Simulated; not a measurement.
Which arrangement of a defect in cubic perovskite LaGaO3 is lowest?

Calculated with an electronic-structure code (density functional theory, PAW, plane waves); no spin–orbit coupling unless a column names it. Supercell La8Sc2Ga6O24, charge 0, a = 7.729 Å, b = 7.729 Å, c = 7.729 Å, α = 90.00°, β = 90.00°, γ = 90.00°, the single k point (¼, ¼, ¼) without its symmetry partners. All starts hold the same atoms, so total energies compare directly. Each was relaxed with PBEsol in a fixed cell; other functionals are single points on PBEsol atoms.

Starts (places in fractions of the cell):
- start 1: Sc started on a Ga site and Sc started on a Ga site, 6.69 Å apart on the ideal sites at (0.250, 0.250, 0.250; 0.750, 0.750, 0.750)
- start 2: Sc started on a Ga site and Sc started on a Ga site, 3.86 Å apart on the ideal sites at (0.250, 0.250, 0.250; 0.250, 0.250, 0.750)
- start 3: Sc started on a Ga site and Sc started on a Ga site, 5.47 Å apart on the ideal sites at (0.250, 0.250, 0.250; 0.250, 0.750, 0.750)

**Question.** Which start is likely to end lowest, and by about how much?

**Answer.** PBEsol: start 3, by 0.03 eV over the next; r²SCAN: start 3, by 0.05 eV over the next.

| start | PBEsol energy above the lowest (eV) | r²SCAN energy above the lowest (eV) | moment (μB; PBEsol, r²SCAN) | nearest atoms at the end (Å) |
| --- | --- | --- | --- | --- |
| start 1 | 0.03 | 0.05 | 0 (no spin) | O 2.02, O 2.02, O 2.02, O 2.02 |
| start 2 | 0.14 | 0.12 | 0 (no spin) | O 2.01, O 2.01, O 2.04, O 2.04 |
| start 3 | 0.00 | 0.00 | 0 (no spin) | O 2.02, O 2.02, O 2.03, O 2.03 |

The functionals agree on the lowest. The two lowest structures lie within 0.05 eV by r²SCAN, inside the errors of such a cell. In start 2 the two lie half a cell apart, so each meets a partner on both sides.

Nearest atoms count from the first placed atom, else from the first vacant site. Each end is a point of small forces, not tested as a minimum, and a lower structure may exist that no start reached. The ideal cubic host may itself distort, and open points of one kind can be equal by symmetry.

Run times: 6 timed runs behind this (inputs of 40 atoms) took 14 to 46 s of wall time each (median 22 s), on 7 threads of Arm Neoverse V2. Of these: r2SCAN single point (3 runs), 14 s each; PBEsol relaxation (2 runs), 30 to 46 s each. Launch command: `dft run in.yaml --threads 7 --pin off --max-ram 13300MiB --runs-dir r --events-out ev --progress --plain`. This isn't a like-for-like benchmark. The machines were shared, and the program was a development build.
